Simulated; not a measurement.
A relaxation computed with an electronic-structure code, from input to last step.

```yaml
crystal:
  lattice:
    - [1.5120830787, 0.8730015725, 7.0092720823]
    - [-1.5120830787, 0.8730015725, 7.0092720823]
    - [0.0, -1.746003145, 7.0092720823]
  atoms:
    - { symbol: W, position: [0.4, 0.4, 0.4] }
    - { symbol: W, position: [0.6, 0.6, 0.6] }
    - { symbol: C, position: [0.0, 0.0, 0.0] }
    - { symbol: C, position: [0.2095, 0.2095, 0.2095] }
    - { symbol: C, position: [0.7905, 0.7905, 0.7905] }
basis:
  ecutwfc: 420
kpoints:
  mp_grid: { grid: [6, 6, 6] }
hamiltonian:
  xc: pbe
scf:
  occupations: { method: gaussian, width: 0.1 }
  lower_state_search: "off"
output:
  forces: true
  stress: true
  eigenvalues: true
relax:
  adjacent_minimum: "off"
  f_tol: 0.04
  max_steps: 70
  cell: { stress_tol: 0.4 }
```

```bash
dft run input.yaml --threads 1 --pin off --max-ram 2560MiB --backend cpu --events-out ev --progress --plain --runs-dir out
```

Method: DFT PBE, scalar-relativistic, plane waves, PAW.

Of 11 frames 10 are shown, positions in Å and forces in eV/Å; the SCF threshold varies from step to step. Steps run on the plane waves of an earlier cell, with a Pulay correction in the pressure. The basis is chosen afresh for the last frame, the zero of the energies, and at times for earlier ones too; energy and pressure step there, also at an unchanged geometry. Here that happened at step 7 (-6 meV/atom, 0.5 GPa); the frames before carry an error of that size. The end is built of layers, and without a dispersion correction their distances are poorly fixed.

```xyz
5
Lattice="1.5121 0.8730 7.0093 -1.5121 0.8730 7.0093 0.0000 -1.7460 7.0093" Properties=species:S:1:pos:R:3:forces:R:3 pbc="T T T" step=1 free_energy_over_end_meV_per_atom=178.51 pressure_GPa=-7.21
W     0.0000    0.0000    8.4111    0.0000    0.0000    0.1276
W     0.0000    0.0000   12.6167    0.0000    0.0000   -0.1276
C     0.0000    0.0000    0.0000    0.0000    0.0000    0.0000
C     0.0000    0.0000    4.4053    0.0000    0.0000    2.2269
C     0.0000    0.0000   16.6225    0.0000    0.0000   -2.2269
5
Lattice="1.5325 0.8848 6.9962 -1.5325 0.8848 6.9962 0.0000 -1.7696 6.9962" Properties=species:S:1:pos:R:3:forces:R:3 pbc="T T T" step=2 free_energy_over_end_meV_per_atom=77.14 pressure_GPa=1.71
W     0.0000    0.0000    8.2989    0.0000    0.0000    1.7381
W     0.0000    0.0000   12.6898    0.0000    0.0000   -1.7381
C     0.0000    0.0000    0.0000    0.0000    0.0000    0.0000
C     0.0000    0.0000    4.5964    0.0000    0.0000    1.2528
C     0.0000    0.0000   16.3922    0.0000    0.0000   -1.2528
5
Lattice="1.5406 0.8895 7.2738 -1.5406 0.8895 7.2738 0.0000 -1.7789 7.2738" Properties=species:S:1:pos:R:3:forces:R:3 pbc="T T T" step=3 free_energy_over_end_meV_per_atom=27.72 pressure_GPa=3.32
W     0.0000    0.0000    8.5932    0.0000    0.0000    1.1775
W     0.0000    0.0000   13.2282    0.0000    0.0000   -1.1775
C     0.0000    0.0000    0.0000    0.0000    0.0000    0.0000
C     0.0000    0.0000    4.9406    0.0000    0.0000    0.3608
C     0.0000    0.0000   16.8807    0.0000    0.0000   -0.3608
5
Lattice="1.5412 0.8898 7.6071 -1.5412 0.8898 7.6071 0.0000 -1.7796 7.6071" Properties=species:S:1:pos:R:3:forces:R:3 pbc="T T T" step=4 free_energy_over_end_meV_per_atom=9.26 pressure_GPa=1.42
W     0.0000    0.0000    8.9846    0.0000    0.0000   -0.0939
W     0.0000    0.0000   13.8367    0.0000    0.0000    0.0939
C     0.0000    0.0000    0.0000    0.0000    0.0000    0.0000
C     0.0000    0.0000    5.2598    0.0000    0.0000   -0.1268
C     0.0000    0.0000   17.5615    0.0000    0.0000    0.1268
5
Lattice="1.5418 0.8902 7.7251 -1.5418 0.8902 7.7251 0.0000 -1.7803 7.7251" Properties=species:S:1:pos:R:3:forces:R:3 pbc="T T T" step=5 free_energy_over_end_meV_per_atom=8.97 pressure_GPa=-0.88
W     0.0000    0.0000    9.1081    0.0000    0.0000    0.0537
W     0.0000    0.0000   14.0673    0.0000    0.0000   -0.0537
C     0.0000    0.0000    0.0000    0.0000    0.0000    0.0000
C     0.0000    0.0000    5.3570    0.0000    0.0000    0.1460
C     0.0000    0.0000   17.8183    0.0000    0.0000   -0.1460
5
Lattice="1.5420 0.8903 7.7363 -1.5420 0.8903 7.7363 0.0000 -1.7806 7.7363" Properties=species:S:1:pos:R:3:forces:R:3 pbc="T T T" step=7 free_energy_over_end_meV_per_atom=2.34 pressure_GPa=0.38
W     0.0000    0.0000    9.1181    0.0000    0.0000   -0.0293
W     0.0000    0.0000   14.0907    0.0000    0.0000    0.0293
C     0.0000    0.0000    0.0000    0.0000    0.0000    0.0000
C     0.0000    0.0000    5.3775    0.0000    0.0000    0.0174
C     0.0000    0.0000   17.8313    0.0000    0.0000   -0.0174
5
Lattice="1.5354 0.8864 7.9521 -1.5354 0.8864 7.9521 0.0000 -1.7729 7.9521" Properties=species:S:1:pos:R:3:forces:R:3 pbc="T T T" step=8 free_energy_over_end_meV_per_atom=2.08 pressure_GPa=1.81
W     0.0000    0.0000    9.3346    0.0000    0.0000    0.0458
W     0.0000    0.0000   14.5216    0.0000    0.0000   -0.0458
C     0.0000    0.0000    0.0000    0.0000    0.0000    0.0000
C     0.0000    0.0000    5.5834    0.0000    0.0000    0.0132
C     0.0000    0.0000   18.2728    0.0000    0.0000   -0.0132
5
Lattice="1.5421 0.8904 8.0476 -1.5421 0.8904 8.0476 0.0000 -1.7807 8.0476" Properties=species:S:1:pos:R:3:forces:R:3 pbc="T T T" step=9 free_energy_over_end_meV_per_atom=1.38 pressure_GPa=0.44
W     0.0000    0.0000    9.4272    0.0000    0.0000    0.0243
W     0.0000    0.0000   14.7156    0.0000    0.0000   -0.0243
C     0.0000    0.0000    0.0000    0.0000    0.0000    0.0000
C     0.0000    0.0000    5.6924    0.0000    0.0000   -0.0178
C     0.0000    0.0000   18.4504    0.0000    0.0000    0.0178
5
Lattice="1.5427 0.8907 8.1180 -1.5427 0.8907 8.1180 0.0000 -1.7813 8.1180" Properties=species:S:1:pos:R:3:forces:R:3 pbc="T T T" step=10 free_energy_over_end_meV_per_atom=1.52 pressure_GPa=-0.04
W     0.0000    0.0000    9.5014    0.0000    0.0000   -0.0202
W     0.0000    0.0000   14.8526    0.0000    0.0000    0.0202
C     0.0000    0.0000    0.0000    0.0000    0.0000    0.0000
C     0.0000    0.0000    5.7592    0.0000    0.0000    0.0034
C     0.0000    0.0000   18.5948    0.0000    0.0000   -0.0034
5
Lattice="1.5427 0.8907 8.1180 -1.5427 0.8907 8.1180 0.0000 -1.7813 8.1180" Properties=species:S:1:pos:R:3:forces:R:3 pbc="T T T" step=11 free_energy_over_end_meV_per_atom=0.00 pressure_GPa=0.00
W     0.0000    0.0000    9.5014    0.0000    0.0000   -0.0206
W     0.0000    0.0000   14.8526    0.0000    0.0000    0.0206
C     0.0000    0.0000    0.0000    0.0000    0.0000    0.0000
C     0.0000    0.0000    5.7592    0.0000    0.0000    0.0031
C     0.0000    0.0000   18.5948    0.0000    0.0000   -0.0031
```

The start puts this composition into another compound's structure type, which needn't suit it. At the end the space group is R-3m (tolerance 0.05 Å).

The k mesh is coarse. Spin–orbit coupling is left out, which can shift energies with elements as heavy as these.

The PBE cell relaxation behind this (5 atoms in its input) took 2 min of wall time on one thread (processor not recorded). The program was a development build.
